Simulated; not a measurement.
Band structure of BeS

```
Be S
1.0
     0.00000    2.31446    2.31446
     2.31446    0.00000    2.31446
     2.31446    2.31446    0.00000
Be S
1 1
Direct
  0.00000 0.00000 0.00000
  0.50000 0.50000 0.50000
```

Atoms are numbered in the order listed.

The cell was built from the rocksalt type and relaxed in the same program, and has space group Fm-3m; it needn't be a known or the stable phase.

Level of theory: DFT, r2SCAN, all-electron LAPW, scalar-relativistic.

Sampling and basis: a Γ-centred 13×13×13 k mesh, Fermi–Dirac smearing of 0.08 eV, basis error target 1 meV/atom, no spin polarisation.

Points in fractions of the reciprocal vectors of this cell: Γ (0, 0, 0), X (0.5, 0, 0.5), U (0.625, 0.25, 0.625), K (0.375, 0.375, 0.75), L (0.5, 0.5, 0.5), W (0.5, 0.25, 0.75). The path joins them by straight lines in the order Γ–X–U–K–Γ–L–W–X; legs that retrace an earlier one aren't tabulated. Energies are in eV from the top of the valence band.

Question: List the levels at Γ between -5 and 4.5 eV.

Answer: -0.28 (×3).

Question: List the levels at U between -5 and 4.5 eV.

Answer: -2.57, 2.68.

Question: List the levels at X between -5 and 4.5 eV.

Answer: -3.28 (×2), 1.33.

Question: What is the band gap?

Answer: 1.33 eV, indirect from the line K (0.375, 0.375, 0.75)–Γ to X (0.5, 0, 0.5).

Kohn–Sham gaps of semilocal functionals usually fall short of measured ones.

Run time: the run behind this (2 atoms in its input) took 6.6 s on one thread of Arm Neoverse V1, with a peak memory of 0.27 GiB. Launch command: `dft run input.yaml --threads 1 --pin off --max-ram 2048MiB --backend cpu --events-out ev --progress --plain --runs-dir out`. The host was shared, so the time is rough. The program was a development build.
